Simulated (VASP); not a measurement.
Write the native input for VASP 6.6.1 that does the following.

| Property | Result |
| --- | --- |
| Task | density of states |
| Functional | PBE |
| Potentials or basis | VASP PAW PBE potentials, release 64 (Ti_sv, Br) |
| Cutoff | 520 eV |
| k mesh | 6 × 6 × 6 |
| Occupations | gaussian, width 0.1 eV |
| Spin | no spin polarisation |
| k mesh for the DOS | 9 × 9 × 9 |
| Occupations for the DOS | tetrahedron |
| Further INCAR settings | ALGO = Normal; EDIFF = 1e-06; NBANDS = 43 |

TiBr3:

```
Ti Br
1.0
     7.44358    0.00000    0.00000
    -3.72179    6.44633    0.00000
     0.00000    0.00000    5.98214
Ti Br
2 6
Direct
  0.00000 0.00000 0.00000
  0.00000 0.00000 0.50000
  0.71871 0.71871 0.25000
  0.71871 0.00000 0.75000
  0.00000 0.71871 0.75000
  0.00000 0.28129 0.25000
  0.28129 0.00000 0.25000
  0.28129 0.28129 0.75000
```

The cell was built by a generator and needn't be a form met in nature.

One way to write it, as run:

POSCAR

```
TiBr3                                   
1.0
    7.4435776676     -0.0000000000     -0.0000000000
   -3.7217888338      6.4463273638     -0.0000000000
   -0.0000000000      0.0000000000      5.9821375472
  Ti              Br            
     2     6
Direct
     0.0000000000000000    0.0000000000000000    1.0000000000000000
     0.0000000000000000    0.0000000000000000    0.5000000000000000
     0.7187121653444234    0.7187121653442813    0.2500000000000000
     0.7187121653445655    0.0000000000000000    0.7500000000000000
     0.9999999999998579    0.7187121653442813    0.7500000000000000
     0.0000000000001421    0.2812878346557187    0.2500000000000000
     0.2812878346554345    0.0000000000000000    0.2500000000000000
     0.2812878346555766    0.2812878346557187    0.7500000000000000
```

INCAR.step1

```
PREC = Accurate
ENCUT = 520
EDIFF = 1E-6
ISMEAR = 0
SIGMA = 0.1
LREAL = False
LASPH = True
NELM = 60
ALGO = Normal
ISIF = 2
LWAVE = False
LCHARG = True
LMAXMIX = 4
GGA = PE
NBANDS = 43
KPAR = 4
```

KPOINTS.step1

```
Automatic mesh
0
Gamma
  6 6 6
```

INCAR.step2

```
PREC = Accurate
ENCUT = 520
EDIFF = 1E-6
ISMEAR = -5
SIGMA = 0.1
LREAL = False
LASPH = True
NELM = 60
ALGO = Normal
ISIF = 2
LWAVE = False
LCHARG = False
LMAXMIX = 4
GGA = PE
LORBIT = 11
NBANDS = 43
KPAR = 4
NEDOS = 1001
ICHARG = 11
```

KPOINTS.step2

```
Automatic mesh
0
Gamma
  9 9 9
```

Potentials or basis: VASP PAW PBE potentials, release 64 (Ti_sv, Br).

Command:

```bash
$ cat potpaw_PBE.64/Ti_sv/POTCAR potpaw_PBE.64/Br/POTCAR > POTCAR
$ cp INCAR.step1 INCAR
$ cp KPOINTS.step1 KPOINTS
$ mpirun -np 4 vasp_std > vasp.out
$ cp INCAR.step2 INCAR
$ cp KPOINTS.step2 KPOINTS
$ mpirun -np 4 vasp_std > vasp.out
```

Results of the run:

The valence electrons inside the program's atomic spheres are Ti 10.10; Br 4.88.

Run time: 4.5 min on 4 MPI ranks on Intel(R) Xeon(R) Platinum 8488C (Sapphire Rapids) (shared host), peak memory 0.74 GiB a rank.
